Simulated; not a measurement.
GeSe2 (1T monolayer): a relaxation of cell and atoms in a plane-wave code (LDA). It starts from the PBE minimum.

```yaml
crystal:
  lattice:
    - [3.6280158229, 0.0, 0.0]
    - [-1.8140079114, 3.141953868, 0.0]
    - [0.0, 0.0, 29.6069233864]
  atoms:
    - { symbol: Ge, position: [0.0, 0.0, 0.303982953] }
    - { symbol: Se, position: [0.3333333333, 0.6666666667, 0.3551843617] }
    - { symbol: Se, position: [0.6666666667, 0.3333333333, 0.2527815443] }
  periodic: [true, true, false]
kpoints:
  mp_grid: { grid: [12, 12, 1] }
hamiltonian:
  xc: lda
scf:
  occupations: { method: fermi_dirac, width: 0.02 }
relax:
  f_tol: 0.005
  cell: {}
output:
  write_density: true
  write_potential: true
  elf: true
  volumetric_format: npy
```

The trajectory has 6 recorded frames, each with positions in Å and forces in eV/Å. The last, and any step after a large change of cell, is solved on a basis re-selected at its cell; pressure is positive in compression.

Step 1: energy 0.0 meV/atom from step 1, largest force component 0.397 eV/Å
```xyz
3
Lattice="3.6280 0.0000 0.0000 -1.8140 3.1420 0.0000 0.0000 0.0000 29.6069" Properties=species:S:1:pos:R:3:forces:R:3 pbc="T T F"
Ge    0.0000    0.0000    9.0000    0.0000    0.0000    0.0000
Se    0.0000    2.0946   10.5159    0.0000    0.0000   -0.3974
Se    1.8140    1.0473    7.4841    0.0000    0.0000    0.3974
```

Step 2: energy -19.7 meV/atom from step 1, largest force component 0.188 eV/Å
```xyz
3
Lattice="3.5529 0.0000 0.0000 -1.7764 3.0769 0.0000 0.0000 0.0000 29.6069" Properties=species:S:1:pos:R:3:forces:R:3 pbc="T T F"
Ge    0.0000    0.0000    9.0000    0.0000    0.0000    0.0000
Se    0.0000    2.0512   10.4796    0.0000    0.0000    0.1876
Se    1.7764    1.0256    7.5204    0.0000    0.0000   -0.1876
```

Step 3: energy -20.7 meV/atom from step 1, largest force component 0.128 eV/Å
```xyz
3
Lattice="3.5094 0.0000 0.0000 -1.7547 3.0393 0.0000 0.0000 0.0000 29.6069" Properties=species:S:1:pos:R:3:forces:R:3 pbc="T T F"
Ge    0.0000    0.0000    9.0000    0.0000    0.0000    0.0000
Se    0.0000    2.0262   10.5235    0.0000    0.0000   -0.1280
Se    1.7547    1.0131    7.4765    0.0000    0.0000    0.1280
```

Step 4: energy -21.8 meV/atom from step 1, largest force component 0.009 eV/Å
```xyz
3
Lattice="3.5310 0.0000 0.0000 -1.7655 3.0579 0.0000 0.0000 0.0000 29.6069" Properties=species:S:1:pos:R:3:forces:R:3 pbc="T T F"
Ge    0.0000    0.0000    9.0000    0.0000    0.0000    0.0000
Se    0.0000    2.0386   10.5046    0.0000    0.0000    0.0090
Se    1.7655    1.0193    7.4954    0.0000    0.0000   -0.0090
```

Step 5: energy -21.8 meV/atom from step 1, largest force component 0.001 eV/Å
```xyz
3
Lattice="3.5289 0.0000 0.0000 -1.7645 3.0561 0.0000 0.0000 0.0000 29.6069" Properties=species:S:1:pos:R:3:forces:R:3 pbc="T T F"
Ge    0.0000    0.0000    9.0000    0.0000    0.0000    0.0000
Se    0.0000    2.0374   10.5061    0.0000    0.0000    0.0009
Se    1.7645    1.0187    7.4939    0.0000    0.0000   -0.0009
```

Step 6: energy -21.6 meV/atom from step 1, largest force component 0.001 eV/Å
```xyz
3
Lattice="3.5289 0.0000 0.0000 -1.7645 3.0561 0.0000 0.0000 0.0000 29.6069" Properties=species:S:1:pos:R:3:forces:R:3 pbc="T T F"
Ge    0.0000    0.0000    9.0000    0.0000    0.0000    0.0000
Se    0.0000    2.0374   10.5061    0.0000    0.0000    0.0010
Se    1.7645    1.0187    7.4939    0.0000    0.0000   -0.0010
```

In 5 steps the area changed by -5.4 %; between the first SCF and the last, each on a basis chosen for its cell, the energy fell by 21.6 meV an atom. At the end: the sheet's in-plane cell has a = 3.529 Å, b = 3.529 Å (γ = 120.0°), and its outermost atoms lie 3.01 Å apart along the normal. Ge is surrounded by 6 Se at 2.53 Å; Se is surrounded by 3 Ge at 2.53 Å.

It took 11 s on 1 × NVIDIA H100 80GB HBM3 with 2 threads of AMD EPYC 7R13 Processor (Zen 3), with other jobs on the host, load about 3.3 per core; peak host memory 1.3 GiB.

Spin-unpolarised throughout. Whether this structure exists isn't addressed.

Where bands overlap the cell is a metal at that level, and these k meshes limit energies, forces and stress. Overlaps of a few tenths of an eV in semilocal functionals can be an artefact that a hybrid or GW lifts.
